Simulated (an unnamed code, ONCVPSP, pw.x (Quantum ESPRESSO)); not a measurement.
# Ta: does the ONCV potential hold in the solid?

ONCVPSP 4.0.1.1 (patched build) input, shortened (lines: element, Z, core and valence counts, functional; n l f; lmax; l rc ep ncon nbas qcut; lloc lpopt rc5 dvloc0; l nproj debl; icmod fcfact rcfact), PBE, scalar-relativistic:

```
  Ta 73.00   10    4        4      upf
    1    0    2.00
    2    0    2.00
    2    1    6.00
    3    0    2.00
    3    1    6.00
    3    2   10.00
    4    0    2.00
    4    1    6.00
    4    2   10.00
    4    3   14.00
    5    0    2.00
    5    1    6.00
    5    2    3.00
    6    0    2.00
    3
    0    1.70    0.00    4    8    7.30
    1    1.75    0.00    3    8    9.00
    2    3.05    0.00    4    9    6.40
    3    2.30    0.45    4    7    4.80
    4    5    1.70    0.00
    0    2    1.30
    1    2    0.60
    2    2    0.90
    3    1    1.00
    1    0.45    0.00
```

In the p channel the program set the typed energies aside and used -1.448, 0.250 Ha.

Atomic tests: cutoffs needed: 23 Ha and 29 Ha (the cutoffs (Ha) at which the residual kinetic energy of the hardest occupied pseudo-wave falls to 1 and 0.1 mHa per electron); ghost test: no bound ghost flagged; no localised positive-energy state flagged; largest excitation error: -38 meV (all-electron minus pseudo) for 5s2 5p6 5d2 6s0, out of 4 test configurations.

Crystal test: sc Ta in pw.x 7.5, no spin, 12³ k-points, Fermi–Dirac smearing 0.01 Ry, cutoffs 70/280 Ry. The reference is all-electron LAPW (unnamed code) with the same functional, mesh and smearing; V0 and B0 come from Birch–Murnaghan fits to the pressures at five volumes. Errors are pseudo minus all-electron; Δ is the rms difference of the E(V) curves that follow from these fits, minima aligned, over ±6 % about the mean V0. Mesh and smearing are coarse, so the numbers serve the comparison and aren't converged zero-temperature values; the lattice is a test structure that the element need not adopt.

```csv
V (Å³/atom),P all-electron (GPa),P pseudo (GPa)
19.357,10.29,9.57
19.867,5.78,5.14
20.376,1.79,1.21
20.885,-1.75,-2.27
21.395,-4.87,-5.35
```

All-electron: a0 = 2.742 Å (V0 = 20.63 Å³/atom), B0 = 143.1 GPa.

Pseudopotential: mean pressure error (GPa): -0.59; a0 (Å): 2.739; a0 error (%): -0.13; B0 error (%): -0.1; Δ (meV/atom): 2.5. The largest radius (3.05 bohr) exceeds half the bond length (2.58 bohr), so the spheres overlap, which is one possible source of error among others.

Problem. At the middle volume, how do free energy and pressure move when the wave cutoff is lowered (ecutrho kept at four times it)?

Solution.

```csv
cutoff (Ry),shift of F (meV/atom),shift of P (GPa)
32,+1764.1,-40.15
42,+380.5,-14.64
56,+19.7,-1.30
```

Input at the middle volume:

```
&control
  calculation='scf', prefix='x', pseudo_dir='./', outdir='./tmp', tstress=.true., disk_io='none'
/
&system
  ibrav=0, nat=1, ntyp=1, ecutwfc=70, ecutrho=280, nbnd=14,
  occupations='smearing', smearing='fd', degauss=0.01
/
&electrons
  conv_thr=1e-09, mixing_beta=0.4, electron_maxstep=70
/
ATOMIC_SPECIES
Ta 1.0 Ta.UPF
CELL_PARAMETERS angstrom
  2.73132247 0.00000000 0.00000000
  0.00000000 2.73132247 0.00000000
  0.00000000 0.00000000 2.73132247
ATOMIC_POSITIONS crystal
Ta 0.0000 0.0000 0.0000
K_POINTS automatic
12 12 12 0 0 0
```

```bash
pw.x < Ta.scf.in > Ta.scf.out
```

Lines of the output:

```
Message from routine setup:
     using ibrav=0 with symmetry is DISCOURAGED, use correct ibrav instead
     lattice parameter (alat)  =       5.1615  a.u.
     unit-cell volume          =     137.5041 (a.u.)^3
     number of electrons       =        13.00
     number of Kohn-Sham states=           14
     kinetic-energy cutoff     =      70.0000  Ry
     charge density cutoff     =     280.0000  Ry
     scf convergence threshold =      1.0E-09
     Exchange-correlation= PBE
     number of k points=    84  Fermi-Dirac smearing, width (Ry)=  0.0100
     iteration #  1     ecut=    70.00 Ry     beta= 0.40
     total energy              =    -142.04134601 Ry
     estimated scf accuracy    <       0.01544053 Ry
     iteration #  2     ecut=    70.00 Ry     beta= 0.40
     total energy              =    -142.04171054 Ry
     estimated scf accuracy    <       0.00354190 Ry
     iteration #  3     ecut=    70.00 Ry     beta= 0.40
     total energy              =    -142.04197726 Ry
     estimated scf accuracy    <       0.00031124 Ry
     iteration #  4     ecut=    70.00 Ry     beta= 0.40
     total energy              =    -142.04198974 Ry
     estimated scf accuracy    <       0.00000183 Ry
     iteration #  5     ecut=    70.00 Ry     beta= 0.40
     total energy              =    -142.04198998 Ry
     estimated scf accuracy    <       0.00000024 Ry
     iteration #  6     ecut=    70.00 Ry     beta= 0.40
     total energy              =    -142.04199002 Ry
     estimated scf accuracy    <       0.00000002 Ry
     iteration #  7     ecut=    70.00 Ry     beta= 0.40
     total energy              =    -142.04199002 Ry
     estimated scf accuracy    <          5.0E-09 Ry
     iteration #  8     ecut=    70.00 Ry     beta= 0.40
     the Fermi energy is    16.0956 ev
!    total energy              =    -142.04199002 Ry
     estimated scf accuracy    <          1.7E-11 Ry
     smearing contrib. (-TS)   =      -0.00371014 Ry
     The total energy is F=E-TS. E is the sum of the following terms:
     one-electron contribution =     -24.01654709 Ry
     hartree contribution      =      17.40965178 Ry
     xc contribution           =     -42.53052501 Ry
     ewald contribution        =     -92.90085955 Ry
     convergence has been achieved in   8 iterations
          total   stress  (Ry/bohr**3)                   (kbar)     P=       12.10
     Message from routine punch:
     Nothing written, as per user request (disk_io='none')
```

The run at the middle volume (84 k-points, 8 iterations) took about 30 s on one core of a shared host (Neoverse-N1, 64 threads, 124 GiB, load 56).
